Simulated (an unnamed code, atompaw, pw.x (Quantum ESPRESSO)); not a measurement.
# From atom to crystal: PAW (atompaw) potential for zirconium

atompaw 4.2.0.5 input, output lines left out:

```
Zr 40
GGA-PBE scalarrelativistic loggrid 1500 logderivrange -6 5 276
5 5 4 0 0 0
5 0 1
5 1 0
4 2 3
0 0 0
c
c
c
v
v
c
c
v
v
c
v
2
2.65 2.40 2.65 2.25
n
n
y
0.3
n
custom polynom gramschmidtortho besselshape
bessel
2.25
2.65
1.70
2.65
2.65
1.85
```

Crystal test: bcc Zr in pw.x 7.5, no spin, 13³ k-points, Fermi–Dirac smearing 0.01 Ry, cutoffs 50/500 Ry. The reference is all-electron LAPW (unnamed code) with the same functional, mesh and smearing; V0 and B0 come from Birch–Murnaghan fits to the pressures at five volumes. Errors are pseudo minus all-electron; Δ is the rms difference of the E(V) curves that follow from these fits, minima aligned, over ±6 % about the mean V0. Mesh and smearing are coarse, so the numbers serve the comparison and aren't converged zero-temperature values; the lattice is a test structure that the element need not adopt.

All-electron: a0 = 3.582 Å (V0 = 22.98 Å³/atom), B0 = 86.4 GPa.

**Question.** How far does the potential miss the all-electron equation of state?

**Answer.** mean pressure error (GPa): +1.31; a0 (Å): 3.599; a0 error (%): +0.48; B0 error (%): +2.9; Δ (meV/atom): 6.5. This is a poor potential for the solid.

```
V (Å³/atom)  P all-electron (GPa)  P pseudo (GPa)
     21.920                  4.41            6.09
     22.497                  1.91            3.37
     23.074                 -0.34            0.94
     23.651                 -2.37           -1.23
     24.228                 -4.19           -3.20
```

**Question.** At the middle volume, how do free energy and pressure move when the wave cutoff is lowered (ecutrho held at 500 Ry)?

**Answer.**

```
cutoff (Ry)  shift of F (meV/atom)  shift of P (GPa)
         22                 +130.3             -4.04
         30                  +54.2             -0.29
         40                   +9.0             -0.47
```

The run at the middle volume (84 k-points, 7 iterations) took about 13 s on one core of a shared host (AMD EPYC 9R45 96-Core Processor, 96 threads, 376 GiB, load 51).
